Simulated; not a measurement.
## Equation of state of beryllium, dhcp

Level of theory: DFT, revPBE, plane waves (420 eV) with PAW, scalar-relativistic. The PAW files were generated under PBE, with cores re-solved for the functional.

The cell is scaled uniformly from the relaxed one, with fractional coordinates and shape fixed. Energies are extrapolated to zero smearing, pressures are those at the given smearing. Magnetic state: spin not included.

```
V (Å³/atom)  E − E₀ (meV/atom)  P (GPa)
      7.107               51.4    18.64
      7.430               21.4    11.30
      7.753                5.0     5.16
      8.076                0.0     0.01
      8.399                4.5    -4.33
      8.723               17.1    -7.99
      9.046               36.5   -11.07
```

Q: Fit a third-order Birch-Murnaghan equation.

A: V₀ = 8.08 Å³/atom, B₀ = 118 GPa, B₀′ = 3.3.

Run times: 7 timed runs behind this (revPBE equation of state; inputs of 4 atoms) took 0.95 to 1.2 s of wall time each (median 1 s), on 2 threads of Arm Neoverse V1. The hosts were shared, and the program was a development build.
